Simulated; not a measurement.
All numbers below come from DFT PBE, scalar-relativistic, plane waves, PAW. All cells share a 420 eV cutoff and Γ-centred k meshes spaced at most about 0.3 Å⁻¹ (about 0.25 or finer for metals, 2π included). Collinear spin in cells that started with moments and kept them past the coarse steps, no spin elsewhere.

Temperature and zero-point effects are left out.

Two relaxed structures of TaCoS₃:

A. (site moments Ta -0.8; Co 0.3 μB)

```
CELL_PARAMETERS angstrom
4.31996 0.00000 0.00000
0.00000 4.31996 0.00000
0.00000 0.00000 4.31996
ATOMIC_POSITIONS crystal
Ta 0.50000 0.50000 0.50000
Co 0.00000 0.00000 0.00000
S 0.50000 0.00000 0.00000
S 0.00000 0.50000 0.00000
S 0.00000 0.00000 0.50000
```

B. (site moments Co 2.4 μB)

```
CELL_PARAMETERS angstrom
4.77988 0.00000 0.00000
0.00000 4.77988 0.00000
0.00000 0.00000 4.77988
ATOMIC_POSITIONS crystal
Ta 0.50000 0.50000 0.50000
Co 0.00000 0.00000 0.00000
S 0.50000 0.50000 0.00000
S 0.50000 0.00000 0.50000
S 0.00000 0.50000 0.50000
```

Question: Which form is favoured at zero pressure, and by what margin per atom?

Answer: B is lower, by 204 meV/atom. A has the cubic perovskite type, space group Pm-3m (No. 221), 16.1 Å³/atom and no gap on its mesh; B has the cubic perovskite type, space group Pm-3m (No. 221), 21.8 Å³/atom and no gap. Counting S atoms around Co and Ta (those within 1.25 times the shortest such distance or 1.15 times the sum of covalent radii; the shortest distance is added where it is long for a bond), A has Ta 12, Co 6 and B has Ta 6, Co 12 from 3.4 Å. Their magnetic states differ too, which can make part of the margin. The lower one is the more open, so pressure narrows the difference. Even the lower one lies +0.23 eV/atom against the reference forms of the elements (uncorrected), so neither is stable at this level. In A, Ta is surrounded by 12 S at 3.05 Å; around Co lie 6 S at 2.16 Å; S is surrounded by 2 Co at 2.16 Å, 4 Ta at 3.05 Å and 8 S at 3.05 Å. In B, around Ta lie 6 S at 2.39 Å; Co is surrounded by 12 S at 3.38 Å (long contacts); S is surrounded by 2 Ta at 2.39 Å, 4 Co at 3.38 Å and 8 S at 3.38 Å. Both come from invented guesses.

These runs have no spin–orbit coupling, which can matter for Ta. No Hubbard U is applied to the 3d shell of Co. Another magnetic order may lie lower. Cells relaxed within their symmetry can be saddle points.

Of two of the runs behind this (PBE cell relaxation; inputs of 5 atoms), the shorter took 22 s of wall time and the longer 36 s, on one thread of AMD EPYC 9R45 (Zen 5). Launch command: `dft run input.yaml --threads 1 --pin off --max-ram 2560MiB --backend cpu --events-out ev --progress --plain --runs-dir out`. The hosts were shared, and the program was a development build.
